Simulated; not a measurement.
A free-standing Janus 1T monolayer of SrBrI at its r2SCAN geometry, run in a PAW code at 3 levels of theory. (Calculated; non-magnetic; the phase may be known or hypothetical.)

The LDA input:
```yaml
crystal:
  lattice:
    - [4.6812371379, 0.0, 0.0]
    - [-2.340618569, 4.0540702825, 0.0]
    - [0.0, 0.0, 31.4003178544]
  atoms:
    - { symbol: Sr, position: [0.0, 0.0, 0.2905772781] }
    - { symbol: Br, position: [0.3333333333, 0.6666666667, 0.3380867253] }
    - { symbol: I, position: [0.6666666667, 0.3333333333, 0.231199904] }
  periodic: [true, true, false]
kpoints:
  mp_grid: { grid: [6, 6, 1] }
  band_path:
    path: [[0.0, 0.0, 0.0], [0.5, 0.0, 0.0], [0.3333333333, 0.3333333333, 0.0]]
    npoints: 1
hamiltonian:
  xc: lda
scf:
  occupations: { method: fixed }
  n_extra_bands: 4
output:
  forces: true
  stress: true
  eigenvalues: true
```

Main results, then, where recorded, the levels near the gap in eV from the Fermi energy (columns number the bands from 0), one row a point of the path (Γ, M, K):
```
Crystal: 3 atoms, lattice volume = 595.917 Å³
Symmetry: 6 space group operations
Space group: P3m1 (ITA 156)
```
```
Basis set: ecut = 420 eV, 11679 PW (Γ)
Bands: 21, of which v1, the nominal top of the filled ones, is band 17 counted from 1 (16 counted from 0)
k-points: 7 of 36 (time reversal used)
Free energy (F): -13499.540730 eV
Fermi energy:    -7.057134 eV
--- Forces (eV/Å), atoms counted from 1 ---
  atom   1  Sr      0.00000      0.00000    -0.01986
  atom   2  Br      0.00000      0.00000    -0.29996
  atom   3  I       0.00000      0.00000      0.31994
--- 2D stress c σ (N/m, compression-positive) ---
       -1.331365       0.000000       0.000000
        0.000000      -1.331365       0.000000
        0.000000       0.000000       0.000000
  P = ½ c Tr σ = -1.3314 N/m
```
```tsv
band_12	band_13	band_14	band_15	band_16	band_17	band_18	band_19
-1.370	-1.370	-0.370	0.000	0.000	4.213	5.193	5.193
-1.456	-1.344	-0.873	-0.428	-0.339	4.335	6.005	6.240
-1.720	-1.374	-0.791	-0.727	-0.463	5.396	5.439	5.798
```

With LDA the gap is 4.21 eV and direct, at Γ.

PBE+SOC. Against the first input these blocks differ (the band path and keys that only write files left aside):
```yaml
hamiltonian:
  xc: pbe
scf:
  occupations: { method: fixed }
  n_extra_bands: 8
magnetization:
  noncollinear: true
  spin_orbit: true
```

```
Basis set: ecut = 420 eV, 11679 PW (Γ)
Bands: 42, of which v1, the nominal top of the filled ones, is band 34 counted from 1 (33 counted from 0)
k-points: 7 of 36 (time reversal used)
Free energy (F): -13850.091243 eV
Fermi energy:    -6.552113 eV
--- Forces (eV/Å), atoms counted from 1 ---
  atom   1  Sr      0.00000      0.00000      0.00177
  atom   2  Br      0.00000      0.00000      0.05158
  atom   3  I       0.00000      0.00000    -0.05334
--- 2D stress c σ (N/m, compression-positive) ---
        0.232430       0.000000       0.000000
        0.000000       0.232430       0.000000
        0.000000       0.000000       0.000000
  P = ½ c Tr σ = 0.2324 N/m
```
```tsv
band_24	band_25	band_26	band_27	band_28	band_29	band_30	band_31	band_32	band_33	band_34	band_35	band_36	band_37	band_38	band_39
-1.724	-1.724	-1.520	-1.520	-1.073	-1.073	-0.263	-0.263	0.000	0.000	4.180	4.180	5.052	5.052	5.052	5.052
-1.867	-1.867	-1.609	-1.609	-1.293	-1.293	-0.765	-0.765	-0.397	-0.397	4.226	4.226	5.882	5.882	6.116	6.116
-2.054	-1.880	-1.843	-1.581	-1.387	-1.304	-0.893	-0.785	-0.606	-0.580	5.244	5.280	5.307	5.319	5.606	5.698
```

PBE+SOC gives a direct gap of 4.18 eV at Γ. With the atoms held, the mean in-plane stress is +0.23 N/m (compression positive).

r2SCAN. Against the first input these blocks differ (the band path and keys that only write files left aside):
```yaml
hamiltonian:
  xc: r2scan
```

```
Basis set: ecut = 500 eV, 15193 PW (Γ)
Bands: 21, of which v1, the nominal top of the filled ones, is band 17 counted from 1 (16 counted from 0)
k-points: 7 of 36 (time reversal used)
Free energy (F): -13882.453268 eV
Fermi energy:    -7.193698 eV
--- Forces (eV/Å), atoms counted from 1 ---
  atom   1  Sr      0.00000      0.00000    -0.00010
  atom   2  Br      0.00000      0.00000    -0.00021
  atom   3  I       0.00000      0.00000      0.00034
--- 2D stress c σ (N/m, compression-positive) ---
       -0.000002       0.000000       0.000000
        0.000000      -0.000002       0.000000
        0.000000       0.000000       0.000000
  P = ½ c Tr σ =  0.0000 N/m
```
```tsv
band_12	band_13	band_14	band_15	band_16	band_17	band_18	band_19
-1.429	-1.429	-0.372	0.000	0.000	5.201	5.907	5.907
-1.489	-1.412	-0.883	-0.422	-0.330	5.040	6.819	7.062
-1.771	-1.407	-0.791	-0.715	-0.452	6.110	6.185	6.522
```

With r2SCAN the valence top lies at Γ and the conduction bottom at M, 5.04 eV higher; the smallest vertical gap, at Γ, is 5.20 eV. The mean stress is close to zero (0.00 N/m).

Totals of different functionals, or with and without spin-orbit coupling, can't be compared.

Only the levels marked +SOC include spin-orbit coupling.

Timing: 6 timed runs behind this (inputs of 3 atoms) took 7.9 to 60 s of wall time each (median 24 s), on 4 threads of AMD EPYC (Zen 3). Among them: LDA single point, 7.9 s; PBE band structure, 11 s; r2SCAN single point, 19 s; PBE relaxation, 29 s; r2SCAN relaxation, 60 s. Launch command: `dft run input.yaml --threads 4 --pin off --max-ram 5529MiB --backend cpu --events-out ev --progress --plain --runs-dir out`. The times give a sense of scale, and aren't a controlled comparison. The hosts were shared with other jobs. The program was a development build.
